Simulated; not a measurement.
Method: DFT PBE, scalar-relativistic, plane waves, PAW. Cutoff 420 eV, Γ-centred meshes of about 0.25 Å⁻¹ or finer for metals and 0.3 Å⁻¹ for insulators (2π included), Gaussian smearing. Collinear spin where magnetic atoms keep a moment.

All energies are static (0 K, no zero-point motion).

Two forms of HfMoO₄ were relaxed alike.

A. (ferromagnetic moments up to 1.3 μB) Space group P4/mmm (No. 123), tetragonal, a = 3.560 Å, c = 5.021 Å. Around Hf lie 8 O at 2.19 Å, 8 Mo at 3.56 Å and 4 Hf at 3.56 Å; Mo has 8 O at 2.17 Å, 8 Hf at 3.56 Å and 4 Mo at 3.56 Å; O is surrounded by 2 Mo at 2.17 Å, 2 Hf at 2.19 Å and 6 O at 2.47–2.56 Å.

B. (ferromagnetic moments up to 1.1 μB) Space group Cmmm (No. 65), orthorhombic, a = 6.752 Å, b = 6.767 Å, c = 3.223 Å. Around Hf lie 6 O at 2.10–2.12 Å; Mo has 6 O at 2.04–2.05 Å; O on a site of symmetry m2m has 2 Mo at 2.05 Å and 1 Hf at 2.12 Å; O on a site of symmetry 2mm is surrounded by 1 Mo at 2.04 Å and 2 Hf at 2.10 Å.

Question: Which would you expect to be lower, and how large is the difference?

Answer: B is lower, by 56 meV/atom. A has Hf and Mo ordered on fluorite sites, space group P4/mmm (No. 123), 10.6 Å³/atom and a gap of 0.52 eV on its mesh; B has Hf and Mo ordered on rutile sites, space group Cmmm (No. 65), 12.3 Å³/atom and no gap. Counting O atoms around Hf and Mo (those within 1.25 times the shortest such distance or 1.15 times the sum of covalent radii), A has Hf 8, Mo 8 and B has Hf 6, Mo 6. The lower one is the more open, so pressure narrows the difference. Both come from trial cells of a structure search.

These runs have no spin–orbit coupling, which can matter for Hf. Kohn–Sham gaps at this level usually fall short of measured ones. The magnetic state reached may not be the lowest. Cells relaxed within their symmetry can be saddle points. Some structure types and database cells were kept out of the candidates from the start, so a known form may be missing.

Of two of the runs behind this (PBE cell relaxation; inputs of 6 atoms), the shorter needed 3.8 min of wall time and the longer 5.2 min, on one thread of Intel Xeon at 2.5 GHz (Skylake/Cascade Lake). Launch command: `dft run input.yaml --threads 1 --pin off --max-ram 2560MiB --backend cpu --events-out ev --progress --plain --runs-dir out`. The hosts were shared, so the times are rough. The program was a development build.
